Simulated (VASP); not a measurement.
Here is a VASP 6.6.1 calculation.

Contents of INCAR:

```
PREC     = Accurate       # precision mode
ENCUT    = 520            # plane-wave cutoff, eV
EDIFF    = 1E-6           # SCF threshold, eV
ISMEAR   = 0              # smearing method
SIGMA    = 0.05           # smearing width, eV
LREAL    = False          # projectors in reciprocal space
LASPH    = True           # aspherical terms in the spheres
NELM     = 60             # most SCF steps
ALGO     = Fast           # electronic algorithm
ISIF     = 2              # what is computed and relaxed
LWAVE    = False          # write WAVECAR
LCHARG   = False          # write CHGCAR
ISPIN    = 2              # spin polarisation
MAGMOM   = 1 0            # initial moments
LORBIT   = 11             # projections on sites
LMAXMIX  = 4              # l up to which the mixer works
LDAU     = True           # DFT+U
LDAUTYPE = 2            
LDAUL    = 2 -1           # shell
LDAUU    = 8 0            # U, eV
LDAUJ    = 0 0          
LDAUPRINT= 1            
GGA      = PE             # functional
NBANDS   = 20             # bands
```

The input KPOINTS:

```
regular mesh
0
Gamma
  5 5 5
```

File POSCAR:

```
TiSe
1.0
    0.0000000000      3.1030036500      3.1030036500
    3.1030036500      0.0000000000      3.1030036500
    3.1030036500      3.1030036500      0.0000000000
Ti Se
1 1
Direct
    0.0000000000      0.0000000000      0.0000000000
    0.2500000000      0.2500000000      0.2500000000
```

Potentials or basis: VASP PAW PBE potentials, release 64 (Ti_sv, Se).

Run with:

```sh
$ cat potpaw_PBE.64/Ti_sv/POTCAR potpaw_PBE.64/Se/POTCAR > POTCAR
$ mpirun -np 1 vasp_std > vasp.out
```

**Question.** What does it give for the band gap on the k mesh?

**Answer.** None (metal or under the smearing width).

**Question.** Predict the pressure.

**Answer.** -4.3 GPa.

Eigenvalues of the final occupation matrices:
```csv
site,spin,trace,eigenvalues
site 1 d,1,1.68,0.30 0.30 0.36 0.36 0.36
site 1 d,2,0.11,0.01 0.01 0.03 0.03 0.03
```

The state reached can hang on the start; a lower one may exist.

Run time: the PBE+U single point behind this (2 atoms in its input) took 1.7 min of wall time on one MPI rank of AMD EPYC 7R13 (Zen 3). The host was shared with other jobs, which can slow a run.
